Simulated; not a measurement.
**Understanding LaAs in the zincblende structure from first principles**

Method: PBE, scalar-relativistic; no spin polarisation; PAW, 420 eV, Γ-centred 10×10×10 mesh, 0.05 eV Gaussian smearing; PAW files: the program's generated set soft_2.

This is a trial structure; measured cells of the compound in the Crystallography Open Database are in space group Fm-3m (rock salt).

The relaxed structure (symmetry read at 0.01 Å). Symmetry: F-43m, No. 216, cubic system. The conventional cell has a = 6.808 Å, b = 6.808 Å, c = 6.808 Å, α = 90.00°, β = 90.00°, γ = 90.00°. Around La (site symmetry -43m) lie 4 As at 2.95 Å. As (site symmetry -43m) is surrounded by 4 La at 2.95 Å. (Shells end 15 % past the nearest neighbour.)

Results at this level of theory:

```
Volume                                                : 39.45 Å³/atom
Band gap                                              : 1.45 eV
Smallest direct gap                                   : 1.45 eV
Bader charges                                         : La 1.58; As -1.58 e
f electrons (orthogonalised atomic orbitals)          : La 0.19
Formation energy from the elements (0 K, uncorrected) : -1.08 eV/atom
Bulk modulus (Birch–Murnaghan)                        : 42 GPa
Pressure derivative B0′                               : 3.9
Shear modulus (Hill)                                  : 4.0 GPa
Young's modulus                                       : 11.6 GPa
Poisson's ratio                                       : 0.45
Elastically stable                                    : yes
```

Formal charges La³⁺, As³⁻ balance and leave closed shells on every ion, so a band insulator is expected, and the gap is 1.45 eV.

**Question.** What kind of gap is it?

**Answer.** It is direct, 1.45 eV. Within 0.6 eV of the edges the projected states are 71 % As 4p at the top of the valence band and 67 % La 5d at the bottom of the conduction band. The valence edge mixes anion p with metal states, so the bond is partly covalent and the gap isn't a plain transfer from As to La.

**Question.** How ionic is it?

**Answer.** Bader charges against formal ones: La +1.58 (+3), As −1.58 (−3). The cations give up 53 % of the formal charge; Bader charges stay under formal ones because the anions' density reaches into the cations' basins, the more so the higher the formal charge and the softer the anion.

**Question.** How stiff is it, in energy terms?

**Answer.** B0·V0 = 41.7 GPa × 39.45 Å³ = 10.27 eV/atom sets the scale: near the minimum ΔE ≈ ½ B0 V0 x², with x = V/V0 − 1, and a pressure of 0.4 GPa squeezes the volume by about 1 %. At the ends of the curve: x = −5.5 % predicts 15.5 meV/atom and the run gives 17.0; x = +10.0 % predicts 51.3 meV/atom and the run gives 43.9. The lopsidedness is anharmonic: atoms resist being pushed together more than being pulled apart.

**Question.** Which Debye temperature follows from the elastic moduli?

**Answer.** K = 42 GPa and G = 4.0 GPa (Hill). With a density of 4.500 g/cm³ (mean mass 106.9 u, 39.45 Å³/atom), K = 41.7 and G = 3.99 GPa from the unrounded constants, v_l = √((K + 4G/3)/ρ) = 3230 m/s and v_t = √(G/ρ) = 940 m/s. The mean [(1/v_l³ + 2/v_t³)/3]^(−1/3) is 1070 m/s, and θ_D = (ħ/k_B)(6π²/V)^(1/3) v_m ≈ 94 K, with V the volume an atom.

Kohn–Sham gaps of semilocal functionals lie under measured ones, often by a third or more. Spin–orbit coupling, which matters for such heavy elements, is left out.

Wall time of the runs with 2 atoms in the input, where recorded: PBE single point (8 runs), 2.7 to 20 s each; PBE elastic-constant run, 97 s. They ran on 2 threads of Arm Neoverse V2. Launch command: `dft run input.yaml --threads 2 --pin off --max-ram 2662MiB --backend cpu --events-out ev --progress --plain --runs-dir out`. Each time covers all that its run computed. The hosts were shared, and the program was a development build.
